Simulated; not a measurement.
A plane-wave DFT run (scalar-relativistic PAW potentials unless the input names others): input and command.

```yaml
crystal:
  lattice:
    - [18.3, 0.0, 0.0]
    - [0.0, 12.3, 0.0]
    - [0.0, 0.0, 6.4163554597]
  atoms:
    - { symbol: Sn, position: [0.663852599, 0.5, 0.3333333333] }
    - { symbol: Sn, position: [0.7313523515, 0.5, 0.8333333333] }
    - { symbol: Sn, position: [0.4571292313, 0.5, 0.3333333333] }
    - { symbol: Sn, position: [0.5428707687, 0.5, 0.8333333333] }
    - { symbol: Sn, position: [0.2686476485, 0.5, 0.3333333333] }
    - { symbol: Sn, position: [0.336147401, 0.5, 0.8333333333] }
    - { symbol: S, position: [0.7681583154, 0.5976818214, 0.1341272863] }
    - { symbol: S, position: [0.5557464507, 0.6187723778, 0.1611992843] }
    - { symbol: S, position: [0.6454160698, 0.6264486665, 0.6545061644] }
    - { symbol: S, position: [0.3545839302, 0.6264486665, 0.1545061644] }
    - { symbol: S, position: [0.4442535493, 0.6187723778, 0.6611992843] }
    - { symbol: S, position: [0.2318416846, 0.5976818214, 0.6341272863] }
    - { symbol: S, position: [0.6454160698, 0.3735513335, 0.0121605023] }
    - { symbol: S, position: [0.7681583154, 0.4023181786, 0.5325393804] }
    - { symbol: S, position: [0.4442535493, 0.3812276222, 0.0054673824] }
    - { symbol: S, position: [0.5557464507, 0.3812276222, 0.5054673824] }
    - { symbol: S, position: [0.2318416846, 0.4023181786, 0.0325393804] }
    - { symbol: S, position: [0.3545839302, 0.3735513335, 0.5121605023] }
basis:
  ecutwfc: 420
kpoints:
  mp_grid: { grid: [1, 1, 3], shift: [0.0, 0.0, 0.5] }
hamiltonian:
  xc: r2scan
scf:
  occupations: { method: gaussian, width: 0.05 }
output:
  forces: true
  eigenvalues: true
  stress: true
```

```bash
dft run input.yaml --threads 4 --pin off --max-ram 11264MiB --backend cpu --events-out ev --progress --plain --runs-dir out
```

Abridged log:
```
Warning: basis.ecutwfc = 420 eV is below the records' recommended 500 eV, and the density's cutoff is lower with it unless basis.ecutrho_ratio is high enough to keep the records' density cutoff: compare with a run at a higher cutoff
Basis set: ecut = 420 eV, 28297 PW (Γ), exchange–correlation on 500×360×180 points (64 copies of the dense FFT grid, shifted against one another)
Bands: 96, of which v1, the nominal top of the filled ones, is band 78 counted from 1 (77 counted from 0)
Symmetry: 4 space group operations
k-points: 2 of 3
SCF iter   1: F=—  HF=-47107.553022 eV  |F-HF|=—  |Δ(HF+E_count)|=         —  Δρ=3.47e-3  dr2=3.18e-1  dr2_τ=1.06e-1  ethr=1.77e-3  ⟨swp⟩=9.0  Hψ=971  notcnv=0  defer=6
SCF iter   2: F=—  HF=-47107.647583 eV  |F-HF|=—  |Δ(HF+E_count)|=   9.46e-2  Δρ=1.99e-3  dr2=6.65e-2  dr2_τ=2.30e-3  ethr=2.04e-4  ⟨swp⟩=3.0  Hψ=301  notcnv=0  defer=24
SCF iter   3: F=—  HF=-47107.642490 eV  |F-HF|=—  |Δ(HF+E_count)|=   5.09e-3  Δρ=9.60e-4  dr2=1.66e-2  dr2_τ=5.40e-4  ethr=4.27e-5  ⟨swp⟩=2.0  Hψ=247  notcnv=0  defer=12
automatic band count: iteration 3 solves 90 bands in place of 96: the levels show a gap, and the empty bands left out lie too high to hold charge; the band table lists the bands solved (type scf.n_extra_bands for more)
SCF iter   4: F=—  HF=-47107.642637 eV  |F-HF|=—  |Δ(HF+E_count)|=   1.47e-4  Δρ=1.70e-4  dr2=4.19e-4  dr2_τ=2.72e-5  ethr=1.07e-5  ⟨swp⟩=2.0  Hψ=229  notcnv=0  defer=12
SCF iter   5: F=—  HF=-47107.642905 eV  |F-HF|=—  |Δ(HF+E_count)|=   2.68e-4  Δρ=5.56e-5  dr2=3.21e-5  dr2_τ=1.19e-6  ethr=2.69e-7  ⟨swp⟩=2.0  Hψ=264  notcnv=0  defer=12
SCF iter   6: F=—  HF=-47107.642885 eV  |F-HF|=—  |Δ(HF+E_count)|=   2.08e-5  Δρ=1.51e-5  dr2=5.59e-6  dr2_τ=3.82e-7  ethr=2.06e-8  ⟨swp⟩=2.0  Hψ=276  notcnv=0  defer=12
SCF iter   7: F=—  HF=-47107.642887 eV  |F-HF|=—  |Δ(HF+E_count)|=   2.84e-6  Δρ=3.73e-6  dr2=3.77e-7  dr2_τ=2.31e-8  ethr=3.58e-9  ⟨swp⟩=2.0  Hψ=262  notcnv=0  defer=12
SCF iter   8: F=-47107.642888 eV  HF=-47107.642888 eV  |F-HF|=8.32e-8  |Δ(HF+E_count)|=   3.53e-7  Δρ=1.69e-6  dr2=6.97e-8  dr2_τ=3.63e-9  ethr=6.41e-11  ⟨swp⟩=14.5  Hψ=951  notcnv=0
SCF 1 converged in 8 iterations: F = -47107.642888 eV  dr2 = 6.97e-8
SCF converged after 8 iterations
Free energy (F): -47107.642888 eV
Harris-Foulkes:  -47107.642888 eV  (|F-HF|=8.32e-8)
Internal energy: -47107.642888 eV  (E = F + TS)
E sigma→0 (E₀):  -47107.642888 eV
Fermi energy:    -2.012448 eV
--- Forces (eV/Å), atoms counted from 1 ---
  atom   1  Sn     0.01690751     0.00000000     0.00000000
  atom   2  Sn    -0.09672097     0.00000000     0.00000000
  atom   3  Sn     0.01758822     0.00000000     0.00000000
  atom   4  Sn    -0.01758822     0.00000000     0.00000000
  atom   5  Sn     0.09672097     0.00000000     0.00000000
  atom   6  Sn    -0.01690751     0.00000000     0.00000000
  atom   7  S     -0.22249891    -0.20139810    -0.13622646
  atom   8  S     -0.03715376    -0.28554015    -0.01831957
  atom   9  S      0.04236184    -0.30899342     0.01574703
  atom  10  S     -0.04236184    -0.30899342     0.01574703
  atom  11  S      0.03715376    -0.28554015    -0.01831957
  atom  12  S      0.22249891    -0.20139810    -0.13622646
  atom  13  S      0.04236184     0.30899342    -0.01574703
  atom  14  S     -0.22249891     0.20139810     0.13622646
  atom  15  S      0.03715376     0.28554015     0.01831957
  atom  16  S     -0.03715376     0.28554015     0.01831957
  atom  17  S      0.22249891     0.20139810     0.13622646
  atom  18  S     -0.04236184     0.30899342    -0.01574703
--- Stress (GPa, compression-positive) ---
       -0.534683       0.000000       0.000000
        0.000000      -0.504911      -0.073645
        0.000000      -0.073645      -0.685884
  P = ⅓ Tr σ = -0.5752 GPa (-5.752 kbar)
```

Apart from outputs, empty bands and the relaxation, which only the reference makes, the input differs from a reference run on usual settings in kpoints.mp_grid.grid: [1, 1, 5] → [1, 1, 3]; kpoints.mp_grid.shift: not typed → [0.0, 0.0, 0.5]; hamiltonian.xc: "pbe" → "r2scan". The reference, at the same geometry, ended its own course with pressure 0.00 GPa (averaged over a cell that holds vacuum), largest force 0.010 eV/Å, gap on the mesh 1.48 eV. This run converged in 8 SCF iterations with a total energy on another zero, pressure -0.58 GPa (averaged over a cell that holds vacuum), largest force 0.330 eV/Å, gap on the mesh 1.75 eV. Its k mesh and cutoff are looser than usual. The Hamiltonian differs as well, so the change in the result can't be put down to that alone.

The run took 23 s on 4 threads of Arm Neoverse V1, on a shared host, peak memory 3.2 GiB.